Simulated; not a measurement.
Computed with an electronic-structure code, DFT PBE, scalar-relativistic, plane waves, PAW. Settings: cutoff 420 eV, Γ-centred meshes spaced at most about 0.3 Å⁻¹, and about 0.25 Å⁻¹ or finer for metals (2π included), Gaussian smearing. No spin polarisation.

All energies are static (0 K, no zero-point motion).

Two forms of MgSi4N2 were relaxed alike.

A.

```
Mg Si N
1.0
    -1.78093    3.29797    4.49499
     1.78093   -3.29797    4.49499
     1.78093    3.29797   -4.49499
Mg Si N
1 4 2
Direct
  0.00000 0.00000 0.00000
  0.49538 0.67817 0.81721
  0.50462 0.32183 0.18279
  0.86097 0.67817 0.18279
  0.13903 0.32183 0.81721
  0.78869 0.50000 0.28869
  0.21131 0.50000 0.71131
```

B.

```
Mg Si N
1.0
     2.84190    0.00000    0.00000
    -1.42095    2.46116    0.00000
     0.00000    0.00000   12.45545
Mg Si N
1 4 2
Direct
  0.00000 0.00000 0.00000
  0.66667 0.33333 0.80909
  0.33333 0.66667 0.19091
  0.66667 0.33333 0.41614
  0.33333 0.66667 0.58386
  0.66667 0.33333 0.65739
  0.33333 0.66667 0.34261
```

Question: Which form is favoured at zero pressure, and by what margin per atom?

Answer: A is lower, by 231 meV/atom. A has space group Immm (No. 71), 15.1 Å³/atom and no gap on its mesh; B has space group P-3m1 (No. 164), 12.4 Å³/atom and no gap. A holds Si–Si nets (shortest 2.37 Å); in B the shortest Si–Si distance is 2.66 Å, near bonding range too. The lower one is the more open, so pressure narrows the difference. In A, Mg is surrounded by 4 N at 2.26 Å; around Si lie 1 N at 1.75 Å and 3 Si at 2.37–2.41 Å; around N lie 2 Si at 1.75 Å and 2 Mg at 2.26 Å. In B, Mg is surrounded by 6 Mg at 2.84 Å and 6 Si at 2.89 Å; Si on its first site has 1 N at 1.89 Å, 6 Si at 2.84 Å and 3 Mg at 2.89 Å; N is surrounded by 4 Si at 1.88–1.89 Å; 1 more site not described. Both come from invented guesses.

Cells relaxed within their symmetry can be saddle points.
